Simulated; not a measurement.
All numbers below come from an electronic-structure code, DFT PBE, scalar-relativistic, plane waves, PAW. Settings: cutoff 420 eV, Γ-centred meshes spaced at most about 0.3 Å⁻¹, and about 0.25 Å⁻¹ or finer for metals (2π included), Gaussian smearing. No spin polarisation.

Temperature and zero-point effects are left out.

**Question.** Order these relaxed structures of Ti3Si2Br by energy, lowest first, with the energy over the lowest of them.
A.

```cif
data_structure
_symmetry_space_group_name_H-M 'P4/mmm'
_symmetry_Int_Tables_number 123
_cell_length_a 2.9927
_cell_length_b 2.9927
_cell_length_c 10.6472
_cell_angle_alpha 90.000
_cell_angle_beta 90.000
_cell_angle_gamma 90.000
_cell_volume 95.36
loop_
_atom_site_label
_atom_site_type_symbol
_atom_site_symmetry_multiplicity
_atom_site_Wyckoff_symbol
_atom_site_fract_x
_atom_site_fract_y
_atom_site_fract_z
_atom_site_occupancy
Ti1 Ti 2 h 0.50000 0.50000 0.17789 1
Ti2 Ti 1 d 0.50000 0.50000 0.50000 1
Si1 Si 2 g 0.00000 0.00000 0.33496 1
Br1 Br 1 a 0.00000 0.00000 0.00000 1
```

B.

```cif
data_structure
_symmetry_space_group_name_H-M 'P6/mmm'
_symmetry_Int_Tables_number 191
_cell_length_a 5.8518
_cell_length_b 5.8518
_cell_length_c 3.8419
_cell_angle_alpha 90.000
_cell_angle_beta 90.000
_cell_angle_gamma 120.000
_cell_volume 113.94
loop_
_atom_site_label
_atom_site_type_symbol
_atom_site_symmetry_multiplicity
_atom_site_Wyckoff_symbol
_atom_site_fract_x
_atom_site_fract_y
_atom_site_fract_z
_atom_site_occupancy
Ti1 Ti 3 f 0.50000 0.00000 0.00000 1
Si1 Si 2 d 0.33333 0.66667 0.50000 1
Br1 Br 1 a 0.00000 0.00000 0.00000 1
```

**Answer.** B (0 meV/atom), A (66 meV/atom). Forms: B P6/mmm; A P4/mmm. Counting Si or Ti atoms around Br (for each partner element, those within 1.25 times its shortest distance or 1.15 times the sum of covalent radii, where it is the nearest in units of that sum or under 1.3): B has Br 6; A has Br 8. Both come from invented guesses. The lowest form computed isn't among them: it has space group P2_1/m (No. 11), 20.4 Å³/atom and lies 205 meV/atom below the best shown.

A magnetic state wasn't ruled out in cells without spin, among them P6/mmm, P4/mmm. Cells relaxed within their symmetry can be saddle points. Some candidate types were left out of the draw beforehand, so a known form may be missing.
